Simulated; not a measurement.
Level of theory: DFT PBE, scalar-relativistic, plane waves, PAW. Settings: cutoff 420 eV, Γ-centred meshes spaced at most about 0.3 Å⁻¹, and about 0.25 Å⁻¹ or finer for metals (2π included), Gaussian smearing. No spin polarisation.

Each guess is relaxed in cell and atoms at zero pressure, on a coarse mesh first where it starts far from rest and then on a converged one. The steps can't lower the symmetry of the start, but it can rise. Energies are static (0 K, no zero-point motion).

Two unrelaxed guesses for Ta₂F:

Guess 1.

Space group C2 (No. 5). a = 6.399 Å, b = 3.458 Å, c = 4.182 Å, α = 90.00°, β = 91.59°, γ = 90.00°
| atom | site | symmetry | x | y | z |
| --- | --- | --- | --- | --- | --- |
| Ta | 4c | 1 | 0.8910 | 0.8769 | 0.8402 |
| F | 2b | 2 | 0.0000 | 0.2462 | 0.5000 |

Guess 2.

Space group Cmmm (No. 65). a = 3.532 Å, b = 4.121 Å, c = 6.248 Å, α = 90.00°, β = 90.00°, γ = 90.00°
```csv
atom,site,symmetry,x,y,z
Ta,4l,mm2,0.5000,0.0000,0.2177
F,2b,mmm,0.5000,0.0000,0.0000
```

Question: Which guess leads to the lower structure, and by how much?

Answer: Guess 1 ends lower, by 242 meV/atom. Guess 1: C2 at 15.4 Å³/atom → C2/m at 16.6 Å³/atom; Guess 2: Cmmm at 15.2 Å³/atom → Cmmm at 17.1 Å³/atom. Counting F atoms around Ta (those within 1.25 times the shortest such distance or 1.15 times the sum of covalent radii), the end of guess 1 has Ta 2 and the end of guess 2 has Ta 1. End of guess 1. Conventional cell: a = 6.039 Å, b = 2.792 Å, c = 6.134 Å, β = 105.3°. Ta has 2 F at 2.40 Å, 1 Ta at 2.61 Å, 4 Ta at 2.79–2.80 Å and 4 Ta at 3.33 Å; around F lie 4 Ta at 2.40 Å and 2 F at 2.79 Å. End of guess 2. Conventional cell: a = 3.137 Å, b = 4.595 Å, c = 7.112 Å. Around Ta lie 1 F at 2.07 Å, 4 Ta at 2.78 Å, 1 Ta at 2.97 Å and 2 Ta at 3.14 Å; F has 2 Ta at 2.07 Å.

Ends held by symmetry can be saddle points. These runs have no spin–orbit coupling, which can matter for Ta. In C2/m, Cmmm an odd number of electrons in the primitive cell allows no gap without spin; a larger cell or a magnetic state could open one. A magnetic state wasn't ruled out in cells without spin, among them C2/m, Cmmm.
